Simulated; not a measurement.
Theory: DFT PBE, scalar-relativistic, plane waves, PAW. Cutoff 420 eV, Γ-centred meshes of about 0.25 Å⁻¹ or finer for metals and 0.3 Å⁻¹ for insulators (2π included), Gaussian smearing. No spin polarisation.

Relaxed structures of Ti₂C₅, with energies over the first row. Coordination counts C atoms around Ti (those within 1.25 times the shortest such distance or 1.15 times the sum of covalent radii, 1.27 where that leaves under three; a plus sign parts nearer from farther groups).

```tsv
#	form	sites	V (Å³/atom)	coordination	ΔE (meV/atom)
1	P-3m1	Ti 2d; C 2c, 2d, 1a	9.6	Ti 3+6	0
2	P-6m2	Ti 2i; C 2g, 1b, 2g	12.9	Ti 3	355
```

A further structure, relaxed alike:

```
CELL_PARAMETERS angstrom
6.26586 -1.31790 0.00000
6.26586 1.31790 0.00000
-0.76554 0.00000 4.27061
ATOMIC_POSITIONS crystal
Ti 0.58132 0.58132 0.79870
Ti 0.41868 0.41868 0.20130
C 0.24353 0.24353 0.91238
C 0.25045 0.25045 0.57864
C 0.75647 0.75647 0.08762
C 0.74955 0.74955 0.42136
C 0.00000 0.00000 0.00000
```

Q: Place it among the others.

A: It falls between rows 1 and 2, 44 meV/atom above row 1, with space group C2/m (No. 12) and 10.1 Å³/atom. Counting C atoms around Ti, this cell has Ti 2+3 and row 1 has Ti 3+6. This cell and row 1 both hold C–C nets. Ti has 2 C at 1.96 Å, 3 C at 2.33–2.40 Å, 2 Ti at 2.64 Å, 3 C at 2.80–2.89 Å and 2 Ti at 2.91–3.00 Å; C on a site of symmetry m is surrounded by 3 C at 1.47–1.52 Å and 3 Ti at 2.33–2.40 Å; C on a second site of symmetry m has 3 C at 1.47–1.48 Å; C on a site of symmetry 2/m has 4 Ti at 1.96 Å.

Even the lowest cell shown lies +0.17 eV/atom against the elements' standard structures at this level. A magnetic state wasn't ruled out in cells without spin, among them P-6m2. Trial moments fell under 0.15 μB along the way in P-3m1 and C2/m; another start might hold them. With atoms moved at random, row 1 and the further cell came back. Row 2 had no clear such test and can be a saddle point. Some candidate types were left out of the draw beforehand, so a known form may be missing.

Wall-clock times, where recorded: PBE single point (3 runs, 7 atoms), 12 to 30 s each on one thread; PBE cell relaxation (3 runs, 7 atoms), 85 s to 6.8 min each on one thread; PBE phonon run, 7.9 min on 3 threads. They ran on Intel Xeon Platinum 8259CL (Skylake/Cascade Lake). Launch command of the longest: `dft run input.yaml --threads 3 --pin off --max-ram 7680MiB --backend cpu --events-out ev --progress --plain --runs-dir out`. This isn't a like-for-like benchmark. The hosts were shared with other jobs. The program was a development build.
